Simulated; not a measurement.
Suppose ScI3 takes space group Im-3m (No. 229), with Sc on 2a; I on 6b.

All numbers below come from an electronic-structure code, DFT PBE, scalar-relativistic, plane waves, PAW. Cutoff 420 eV, Γ-centred mesh, Gaussian smearing, no spin polarisation.

The zero of energy is the elements' standard structures at the same level; no fitted shifts are applied.

Question: Give the relaxed lattice parameters and positions.

Answer:

Space group Im-3m (No. 229). a = 6.773 Å, b = 6.773 Å, c = 6.773 Å, α = 90.00°, β = 90.00°, γ = 90.00°
| atom | site | symmetry | x | y | z |
| --- | --- | --- | --- | --- | --- |
| Sc | 2a | m-3m | 0.0000 | 0.0000 | 0.0000 |
| I | 6b | 4/mm.m | 0.5000 | 0.0000 | 0.0000 |

Sc has 6 I at 3.39 Å; around I lie 2 Sc at 3.39 Å and 4 I at 3.39 Å.

Question: And its energy and gap?

Answer: The formation energy is −0.01 eV/atom and the gap on the 10×10×10 mesh of the 4-atom cell is 0 eV (a metal). The formation energy is too near zero to say whether this cell lies below the elements.

The last run used Gaussian smearing of 0.10 eV. The k mesh leaves some 4 meV/atom of noise in the energy of each metallic cell. Spin–orbit coupling, which can matter for I, is left out. The cell is a metal run without spin; a magnetic state may lie lower. The reference form of I is held partly by dispersion forces, which this level lacks. A structure relaxed within its symmetry needn't be a true minimum.

Wall times with 4 atoms in the input, where recorded: PBE single point, 5 s; PBE cell relaxation (2 runs), 21 to 29 s each. They ran on one thread of Arm Neoverse V2. Launch command: `dft run input.yaml --threads 1 --pin off --max-ram 2048MiB --backend cpu --events-out ev --progress --plain --runs-dir out`. Each time covers all that its run computed. The hosts were shared with other jobs. The program was a development build.
